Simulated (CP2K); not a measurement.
## ScCuO2: one setting at a time in CP2K

Simulated with CP2K 2026.2. This is a test of settings. The cell was built from a prototype and was relaxed with r2SCAN in plane waves (unnamed code). It may be hypothetical. All runs are without spin polarisation.

Space group R-3m (No. 166), trigonal; conventional cell a = 3.177 Å, c = 14.775 Å, 10.76 Å³ an atom. Cu is surrounded by 6 O at 2.30 Å; Sc is surrounded by 6 O at 2.13 Å; O is surrounded by 3 Sc at 2.13 Å and 3 Cu at 2.30 Å.

The base run uses PBE in the DZVP-MOLOPT-SR basis.

```
&GLOBAL
 PROJECT run
 RUN_TYPE ENERGY_FORCE
 PRINT_LEVEL LOW
&END GLOBAL
&FORCE_EVAL
 METHOD QS
 STRESS_TENSOR ANALYTICAL
 &DFT
  BASIS_SET_FILE_NAME BASIS_MOLOPT
  POTENTIAL_FILE_NAME GTH_POTENTIALS
  &QS
   EXTRAPOLATION USE_GUESS
  &END QS
  &MGRID
   CUTOFF 500
   REL_CUTOFF 50
  &END MGRID
  &XC
   &XC_FUNCTIONAL PBE
   &END XC_FUNCTIONAL
  &END XC
  &KPOINTS
   SCHEME MONKHORST-PACK 5 5 5
   SYMMETRY F
   FULL_GRID F
  &END KPOINTS
  &SCF
   ADDED_MOS 10
   EPS_SCF 1e-6
   MAX_SCF 80
   &DIAGONALIZATION
   &END DIAGONALIZATION
   &MIXING
    METHOD BROYDEN_MIXING
    ALPHA 0.3
   &END MIXING
   &SMEAR
    METHOD FERMI_DIRAC
    ELECTRONIC_TEMPERATURE [K] 232
   &END SMEAR
   &PRINT
    &ITERATION_INFO
    &END ITERATION_INFO
   &END PRINT
  &END SCF
  &PRINT
   &BAND_STRUCTURE
    FILE_NAME bands.bs
    ADDED_MOS 6
    &KPOINT_SET
     UNITS B_VECTOR
     SPECIAL_POINT 0.00000000 0.00000000 0.00000000
     NPOINTS 0
    &END KPOINT_SET
    &KPOINT_SET
     UNITS B_VECTOR
     SPECIAL_POINT 0.50000000 0.50000000 0.50000000
     NPOINTS 0
    &END KPOINT_SET
    &KPOINT_SET
     UNITS B_VECTOR
     SPECIAL_POINT 0.81021533 0.18978467 0.50000000
     NPOINTS 0
    &END KPOINT_SET
    &KPOINT_SET
     UNITS B_VECTOR
     SPECIAL_POINT 0.50000000 -0.18978467 0.18978467
     NPOINTS 0
    &END KPOINT_SET
    &KPOINT_SET
     UNITS B_VECTOR
     SPECIAL_POINT 0.50000000 0.00000000 0.00000000
     NPOINTS 0
    &END KPOINT_SET
    &KPOINT_SET
     UNITS B_VECTOR
     SPECIAL_POINT 0.34489234 -0.34489234 0.00000000
     NPOINTS 0
    &END KPOINT_SET
    &KPOINT_SET
     UNITS B_VECTOR
     SPECIAL_POINT 0.65510766 0.00000000 0.34489234
     NPOINTS 0
    &END KPOINT_SET
    &KPOINT_SET
     UNITS B_VECTOR
     SPECIAL_POINT 0.50000000 0.00000000 0.50000000
     NPOINTS 0
    &END KPOINT_SET
    &KPOINT_SET
     UNITS B_VECTOR
     SPECIAL_POINT -0.05208300 0.25520800 0.25520800
     NPOINTS 0
    &END KPOINT_SET
   &END BAND_STRUCTURE
  &END PRINT
 &END DFT
 &SUBSYS
  &CELL
   A 5.25534715 0.00000000 0.00000000
   B 4.29510241 3.02832776 0.00000000
   C 4.29510241 1.36192310 2.70479842
  &END CELL
  &COORD
   SCALED
   Cu 1.00000000 0.00000000 0.00000000
   Sc 0.50000000 0.50000000 0.50000000
   O 0.23939226 0.23939226 0.23939226
   O 0.76060774 0.76060774 0.76060774
  &END COORD
  &KIND Cu
   BASIS_SET DZVP-MOLOPT-SR-GTH
   POTENTIAL GTH-PBE
  &END KIND
  &KIND Sc
   BASIS_SET DZVP-MOLOPT-SR-GTH
   POTENTIAL GTH-PBE
  &END KIND
  &KIND O
   BASIS_SET DZVP-MOLOPT-SR-GTH
   POTENTIAL GTH-PBE
  &END KIND
 &END SUBSYS
 &PRINT
  &STRESS_TENSOR
  &END STRESS_TENSOR
  &FORCES
  &END FORCES
 &END PRINT
&END FORCE_EVAL
```

Command: `cp2k.psmp -i run.inp`. It took 2.4 min on 2 threads of Arm Neoverse N1 (shared host), peak memory 0.5 GiB.

It converged with a gap of 0.99 eV and a pressure of 4.66 GPa (positive in compression). Pressures on CP2K's grid carry noise of some tenths of a GPa.

Each further run moved one setting: CUTOFF (density grid cutoff in Ry); ELECTRONIC_TEMPERATURE (smearing temperature in K); KPOINTS (Monkhorst-Pack mesh); REL_CUTOFF (grid cutoff relative to the Gaussians, in Ry); XC_FUNCTIONAL (functional, with the PBE potentials kept); EPS_SCF (SCF threshold). Changes are from the base run, which isn't itself converged in every setting; energies of another Hamiltonian, functional, basis or charge aren't compared, and those at a high electronic temperature are mostly its entropy term. CP2K's gap is over the listed points.

```tsv
setting	how it ended	gap change (eV)	energy change (meV/atom)	pressure change (GPa)	time (s)
CUTOFF = 280	converged	-0.01	-39.7	2.45	120
ELECTRONIC_TEMPERATURE = 50	converged	0.00	0.0	0.00	140
KPOINTS = 4x4x4	converged	0.00	4.0	0.05	130
REL_CUTOFF = 80	converged	0.00	0.0	0.00	180
XC_FUNCTIONAL = BP	converged	0.07	–	-0.16	130
EPS_SCF = 1e-2 (poor on purpose)	converged	0.03	0.3	0.09	77
```

ELECTRONIC_TEMPERATURE = 50 changes nothing that matters here. REL_CUTOFF = 80 changes nothing that matters here.
